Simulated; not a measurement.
This Si3GeO8 structure is the end of a relaxation. The cell was found from a structure generator's guess, not taken from experiment.

Method: DFT PBE, scalar-relativistic, plane waves, PAW. Cutoff 420 eV, Γ-centred mesh, Gaussian smearing, no spin polarisation.

```
Si Ge O
1.0
     5.00480    0.00000    0.00000
     0.00000    5.00480    0.00000
     0.00000    0.00000    7.47480
Si Ge O
3 1 8
Direct
  0.50000 0.50000 0.50000
  0.50000 0.00000 0.74224
  0.00000 0.50000 0.25776
  0.00000 0.00000 0.00000
  0.74104 0.87887 0.86502
  0.24921 0.39449 0.37950
  0.39449 0.75079 0.62050
  0.87887 0.25896 0.13498
  0.60551 0.24921 0.62050
  0.12113 0.74104 0.13498
  0.25896 0.12113 0.86502
  0.75079 0.60551 0.37950
```

The zero of energy is the elements' standard structures at the same level (O₂ as a molecule); no fitted shifts are applied.

**Question.** What space group does it have?

**Answer.** P-4 (No. 81). Conventional cell: a = 5.005 Å, c = 7.475 Å. Around Si on a site of symmetry -4 lie 4 O at 1.63 Å; Si on a site of symmetry 2 is surrounded by 4 O at 1.63 Å; Ge has 4 O at 1.75 Å; O on its first site has 1 Si at 1.63 Å and 1 Ge at 1.75 Å; 1 more site not described.

**Question.** What is its formation energy per atom?

**Answer.** −2.476 eV/atom. A negative formation energy is needed for stability but isn't enough: competing phases decide.

**Question.** Is it a metal?

**Answer.** No, the gap on the 6×6×4 mesh is 5.04 eV.

The last run used a 6×6×4 mesh (in the run's order of axes) for its 12-atom cell and Gaussian smearing of 0.02 eV. Kohn–Sham gaps at this level usually fall short of measured ones. A later test with randomly moved atoms came back to the same energy, though modes that don't fit the test's cell weren't probed.

Wall time of the runs with 12 atoms in the input, where recorded: PBE single point, 12 s; PBE cell relaxation (2 runs), 2.8 to 3.1 min each. They ran on one thread of Arm Neoverse V1. Launch command: `dft run input.yaml --threads 1 --pin off --max-ram 2560MiB --backend cpu --events-out ev --progress --plain --runs-dir out`. This isn't a like-for-like benchmark. The hosts were shared, so the times are rough. The program was a development build.
